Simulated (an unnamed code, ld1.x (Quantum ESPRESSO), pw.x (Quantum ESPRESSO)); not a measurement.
**Equation-of-state test of one PAW potential (rubidium)**

ld1.x (Quantum ESPRESSO) 7.5 input, shortened:

```
&input
   title='Rb', zed=37., rel=1, dft='PBESOL', iswitch=3,
   config='[Kr] 4d-2 4f-2 5s1 5p0'
 /
 &inputp
   pseudotype=3, lpaw=.true., tm=.true., lloc=-1, rcloc=3.30,
   nlcc=.true., new_core_ps=.true., rcore=1.65,
   which_augfun='PSQ', rmatch_augfun_nc=.true.
 /
7
4S  1  0   2.00   0.00  1.90  2.10  0.0
5S  2  0   1.00   0.00  1.90  2.10  0.0
4P  2  1   6.00   0.00  2.65  3.35  0.0
5P  3  1   0.00   0.00  2.65  3.35  0.0
4D  3  2  -2.00   0.20  2.45  3.20  0.0
4D  3  2  -2.00   1.05  2.45  3.20  0.0
4F  4  3  -2.00   0.25  2.50  2.80  0.0
 &test
   configts(1)='4s2 4p6 5s1 5p0'
 /
```

Crystal test: bcc Rb in pw.x 7.5, no spin, 8³ k-points, Fermi–Dirac smearing 0.01 Ry, cutoffs 40/320 Ry. The reference is all-electron LAPW (unnamed code) with the same functional, mesh and smearing; V0 and B0 come from Birch–Murnaghan fits to the pressures at five volumes. Errors are pseudo minus all-electron; Δ is the rms difference of the E(V) curves that follow from these fits, minima aligned, over ±6 % about the mean V0. Mesh and smearing are coarse, so the numbers serve the comparison and aren't converged zero-temperature values; the lattice is a test structure that the element need not adopt.

All-electron: a0 = 5.579 Å (V0 = 86.80 Å³/atom), B0 = 2.9 GPa.

Question: How far does the potential miss the all-electron equation of state?

Answer: mean pressure error (GPa): -0.00; a0 (Å): 5.575; a0 error (%): -0.06; B0 error (%): +0.3; Δ (meV/atom): 0.1. Atomic configuration tests: test run stopped at test 4 of 5 (negative rho).

| V (Å³/atom) | P all-electron (GPa) | P pseudo (GPa) |
| --- | --- | --- |
| 82.546 | 0.16 | 0.15 |
| 84.719 | 0.07 | 0.07 |
| 86.891 | -0.00 | -0.01 |
| 89.063 | -0.07 | -0.07 |
| 91.236 | -0.13 | -0.13 |

Question: At the middle volume, how do free energy and pressure move when the wave cutoff is lowered (ecutrho held at 320 Ry)?

Answer:

```
cutoff (Ry)  shift of F (meV/atom)  shift of P (GPa)
         18                   +5.9             -0.02
         24                   +1.3             -0.01
         32                   +0.3             +0.00
```

Input at the middle volume:

```
&control
  calculation='scf', prefix='x', pseudo_dir='./', outdir='./tmp', tstress=.true., disk_io='none'
/
&system
  ibrav=0, nat=1, ntyp=1, ecutwfc=40, ecutrho=320, nbnd=12,
  occupations='smearing', smearing='fd', degauss=0.01
/
&electrons
  conv_thr=1e-09, mixing_beta=0.4, electron_maxstep=70
/
ATOMIC_SPECIES
Rb 1.0 Rb.UPF
CELL_PARAMETERS angstrom
  -2.79021885 2.79021885 2.79021885
  2.79021885 -2.79021885 2.79021885
  2.79021885 2.79021885 -2.79021885
ATOMIC_POSITIONS crystal
Rb 0.0000 0.0000 0.0000
K_POINTS automatic
8 8 8 0 0 0
```

```bash
pw.x < Rb.scf.in > Rb.scf.out
```

Lines of the output:

```
Message from routine setup:
     using ibrav=0 with symmetry is DISCOURAGED, use correct ibrav instead
     lattice parameter (alat)  =       9.1327  a.u.
     unit-cell volume          =     586.3695 (a.u.)^3
     number of electrons       =         9.00
     number of Kohn-Sham states=           12
     kinetic-energy cutoff     =      40.0000  Ry
     charge density cutoff     =     320.0000  Ry
     scf convergence threshold =      1.0E-09
     Exchange-correlation= SLA  PW   PSX  PSC
     number of k points=    29  Fermi-Dirac smearing, width (Ry)=  0.0100
     iteration #  1     ecut=    40.00 Ry     beta= 0.40
     total energy              =    -236.16178572 Ry
     estimated scf accuracy    <       0.00350235 Ry
     iteration #  2     ecut=    40.00 Ry     beta= 0.40
     total energy              =    -236.16157526 Ry
     estimated scf accuracy    <       0.00084638 Ry
     iteration #  3     ecut=    40.00 Ry     beta= 0.40
     total energy              =    -236.16171377 Ry
     estimated scf accuracy    <       0.00004451 Ry
     iteration #  4     ecut=    40.00 Ry     beta= 0.40
     total energy              =    -236.16171807 Ry
     estimated scf accuracy    <       0.00001022 Ry
     iteration #  5     ecut=    40.00 Ry     beta= 0.40
     total energy              =    -236.16171978 Ry
     estimated scf accuracy    <       0.00000070 Ry
     iteration #  6     ecut=    40.00 Ry     beta= 0.40
     total energy              =    -236.16171986 Ry
     estimated scf accuracy    <       0.00000179 Ry
     iteration #  7     ecut=    40.00 Ry     beta= 0.40
     total energy              =    -236.16172006 Ry
     estimated scf accuracy    <          1.0E-09 Ry
     iteration #  8     ecut=    40.00 Ry     beta= 0.40
     total energy              =    -236.16172009 Ry
     estimated scf accuracy    <       0.00000005 Ry
     iteration #  9     ecut=    40.00 Ry     beta= 0.40
     total energy              =    -236.16172009 Ry
     estimated scf accuracy    <       0.00000001 Ry
     iteration # 10     ecut=    40.00 Ry     beta= 0.40
     total energy              =    -236.16172008 Ry
     estimated scf accuracy    <          3.0E-09 Ry
     iteration # 11     ecut=    40.00 Ry     beta= 0.40
     the Fermi energy is     2.0324 ev
!    total energy              =    -236.16172008 Ry
     estimated scf accuracy    <          2.4E-12 Ry
     smearing contrib. (-TS)   =      -0.00418204 Ry
     convergence has been achieved in  11 iterations
          total   stress  (Ry/bohr**3)                   (kbar)     P=       -0.08
     Message from routine punch:
     Nothing written, as per user request (disk_io='none')
```

The 8 pw.x runs together took about 8.5 min on one core of a shared server CPU.
